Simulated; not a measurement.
Is this SiC structure a true minimum?

The structure comes from a generated guess, relaxed at this level; another structure or a mixture of phases may lie lower.

Method: DFT PBE, scalar-relativistic, plane waves, PAW. Settings: cutoff 420 eV, Γ-centred mesh 12×12×4 on the computed 6-atom cell, Gaussian smearing of 0.02 eV; no spin polarisation.

The cell below (6 atoms, space group P6_422 (No. 181)) is relaxed within its symmetry.

```xyz
6
Lattice="3.0849 0.0000 0.0000 -1.5425 2.6716 0.0000 0.0000 0.0000 7.0615" Properties=species:S:1:pos:R:3 pbc="T T T"
Si   -0.7712    1.3358    2.3538
Si    1.5425    0.0000    0.0000
Si    0.7712    1.3358    4.7077
C     0.7712    1.3358    1.1769
C    -0.7712    1.3358    5.8846
C     1.5425    0.0000    3.5308
```

For the test a repeat of it with 12 atoms (edges 3.08, 5.34, 7.06 Å) was strained at random (σ = 1.5 % a component), the atoms were moved at random (σ = 0.15 Å), and all was relaxed again on a coarse 4×4×2 mesh (in the run’s order of axes) with 0.10 eV smearing, with no symmetry imposed.

Problem. What happens?

Solution. It returns, within 1 meV/atom of the unmoved cell on that mesh and with the same symmetry when read at 0.1 Å (C222 at 0.01 Å, so small strains and shifts remain). No instability shows in this cell; modes of other wave vectors, which need another repeat, aren't tested. Another cell of SiC relaxed alike, in Cmmm, lies 37 meV/atom lower, so this cell isn't the stable form at this level.

Wall-clock times, where recorded: PBE single point (12 atoms), 13 s; PBE cell relaxation (3 runs, 4 to 12 atoms), 72 s to 3.5 min each. They ran on one thread of Intel Xeon at 2.5 GHz (Skylake/Cascade Lake). Launch command: `dft run input.yaml --threads 1 --pin off --max-ram 2560MiB --backend cpu --events-out ev --progress --plain --runs-dir out`. The times give a sense of scale, and aren't a controlled comparison. The hosts were shared, and the program was a development build.
